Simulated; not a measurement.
A crystal relaxed with r2SCAN has space group Cmmm (No. 65) and a = 8.073 Å, b = 11.357 Å, c = 4.026 Å.

```json
{"atom": "Xx", "site": "2a", "x": "0.0000", "y": "0.0000", "z": "0.0000"}
{"atom": "Xx", "site": "4f", "x": "0.2500", "y": "0.7500", "z": "0.5000"}
{"atom": "Sr", "site": "2b", "x": "0.5000", "y": "0.0000", "z": "0.0000"}
{"atom": "Se", "site": "4i", "x": "0.5000", "y": "0.7376", "z": "0.0000"}
{"atom": "Se", "site": "4h", "x": "0.2271", "y": "0.0000", "z": "0.5000"}
```

r2SCAN gives an indirect gap of 2.03 eV, from Γ to T; the least direct gap is 2.24 eV at Γ. The HSE06 gap is indirect, 2.21 eV (Γ to T), below the direct gap of 2.39 eV at Γ. Meshes: r2SCAN 4×4×6, HSE06 2×2×4.

Q: Which element is Xx?
A. Mg
B. Be
C. Cd
D. Zn

A: A. Xx is Mg: SrMg3Se4, ordered on the rocksalt lattice (Cmmm) with 8 atoms a cell. Around Mg lie 6 Se at 2.70–2.72 Å; around Mg lie 6 Se at 2.85 Å; around Sr lie 6 Se at 2.98 Å; around Se lie 5 Mg at 2.70–2.85 Å and 1 Sr at 2.98 Å; around Se lie 4 Mg at 2.72–2.85 Å and 2 Sr at 2.98 Å.

No spin polarisation. The prototype was imposed, so other structures may be more stable.

Spin-orbit coupling is left out.

The meshes of the hybrids are coarse, so their gaps aren't converged to the digits shown.

Run times: 6 timed runs behind this (inputs of 8 atoms) took 23 s to 2.5 min of wall time each (median 84 s), on 4 threads of Arm Neoverse N1. Among them: r2SCAN single point, 25 s; r2SCAN relaxation, 1.8 min; HSE06 single point, 2.4 min. This isn't a like-for-like benchmark. The hosts were shared with other jobs. The program was a development build.
